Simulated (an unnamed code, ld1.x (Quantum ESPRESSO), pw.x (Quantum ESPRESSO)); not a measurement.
**Equation-of-state test of one ultrasoft potential (Al (Z = 13))**

aluminium, ultrasoft, made with ld1.x (Quantum ESPRESSO) 7.5 (PBE, scalar-relativistic). Core [Ne], reference 3s2 3p1. Waves: 3s (bound): rcut 1.45, rcutus 2.00 bohr; 3s channel at -0.05 Ry: rcut 1.45, rcutus 2.00 bohr; 3p (bound): rcut 2.20, rcutus 2.85 bohr; 3p channel at 0.3 Ry: rcut 2.20, rcutus 2.85 bohr; 3d channel at -0.1 Ry: rc 2.15 bohr. Local part: the d channel. Core correction: none. Augmentation charge: PSQ, radius 1.15 bohr.

Atomic tests: cutoffs needed: 6 Ry and 10 Ry (the cutoffs (Ry, on a coarse ladder) from which the occupation-weighted sum of valence levels, in a spherical-Bessel basis at the reference potential, stays within 10 and 1 mRy of its value at 400 Ry); ghost test: no extra level below or beside the all-electron valence levels (s, p, d, f tested) (spherical-Bessel basis up to 400 Ry, 20 bohr box); configuration tests: test run stopped at test 1 of 7 (negative rho).

Crystal test: fcc Al in pw.x 7.5, no spin, 14³ k-points, Fermi–Dirac smearing 0.01 Ry, cutoffs 40/320 Ry. The lattice is a test structure that the element need not adopt, and mesh and smearing are coarse.

pw.x input:

```
&control
  calculation='scf', prefix='x', pseudo_dir='./', outdir='./tmp', tstress=.true., disk_io='low'
/
&system
  ibrav=0, nat=1, ntyp=1, ecutwfc=40, ecutrho=320, nbnd=8,
  occupations='smearing', smearing='fd', degauss=0.01
/
&electrons
  conv_thr=1e-09, mixing_beta=0.4, electron_maxstep=70
/
ATOMIC_SPECIES
Al 1.0 Al.UPF
CELL_PARAMETERS angstrom
  0.00000000 2.02172157 2.02172157
  2.02172157 0.00000000 2.02172157
  2.02172157 2.02172157 0.00000000
ATOMIC_POSITIONS crystal
Al 0.0000 0.0000 0.0000
K_POINTS automatic
14 14 14 0 0 0
```

```bash
pw.x < Al.scf.in > Al.scf.out
```

How does the run end?

It converges; the pressure is 0.99 GPa against -0.17 GPa from all-electron LAPW. The largest radius (2.85 bohr) exceeds half the bond length (2.70 bohr), so the spheres overlap, which is one possible source of error among others. Atomic configuration tests: test run stopped at test 1 of 7 (negative rho). The log shows:

```
Message from routine setup:
     using ibrav=0 with symmetry is DISCOURAGED, use correct ibrav instead
     lattice parameter (alat)  =       5.4030  a.u.
     unit-cell volume          =     111.5297 (a.u.)^3
     number of electrons       =         3.00
     number of Kohn-Sham states=            8
     kinetic-energy cutoff     =      40.0000  Ry
     charge density cutoff     =     320.0000  Ry
     scf convergence threshold =      1.0E-09
     Exchange-correlation= PBE
     number of k points=   104  Fermi-Dirac smearing, width (Ry)=  0.0100
     iteration #  1     ecut=    40.00 Ry     beta= 0.40
     total energy              =      -4.14757478 Ry
     estimated scf accuracy    <       0.00502917 Ry
     iteration #  2     ecut=    40.00 Ry     beta= 0.40
     total energy              =      -4.14751365 Ry
     estimated scf accuracy    <       0.00173815 Ry
     iteration #  3     ecut=    40.00 Ry     beta= 0.40
     total energy              =      -4.14752938 Ry
     estimated scf accuracy    <       0.00000168 Ry
     iteration #  4     ecut=    40.00 Ry     beta= 0.40
     total energy              =      -4.14752964 Ry
     estimated scf accuracy    <       0.00000013 Ry
     iteration #  5     ecut=    40.00 Ry     beta= 0.40
     total energy              =      -4.14752964 Ry
     estimated scf accuracy    <          5.2E-09 Ry
     iteration #  6     ecut=    40.00 Ry     beta= 0.40
     the Fermi energy is     7.9017 ev
!    total energy              =      -4.14752964 Ry
     estimated scf accuracy    <          1.2E-10 Ry
     smearing contrib. (-TS)   =      -0.00207948 Ry
     The total energy is F=E-TS. E is the sum of the following terms:
     one-electron contribution =       2.88272275 Ry
     hartree contribution      =       0.00820847 Ry
     xc contribution           =      -1.63607279 Ry
     ewald contribution        =      -5.40030859 Ry
     convergence has been achieved in   6 iterations
          total   stress  (Ry/bohr**3)                   (kbar)     P=        9.95
```

Run time: one of the runs behind this took 1.7 s of wall time on one thread of Intel Xeon Platinum 8488C. The machine was shared with other jobs, which can slow a run.
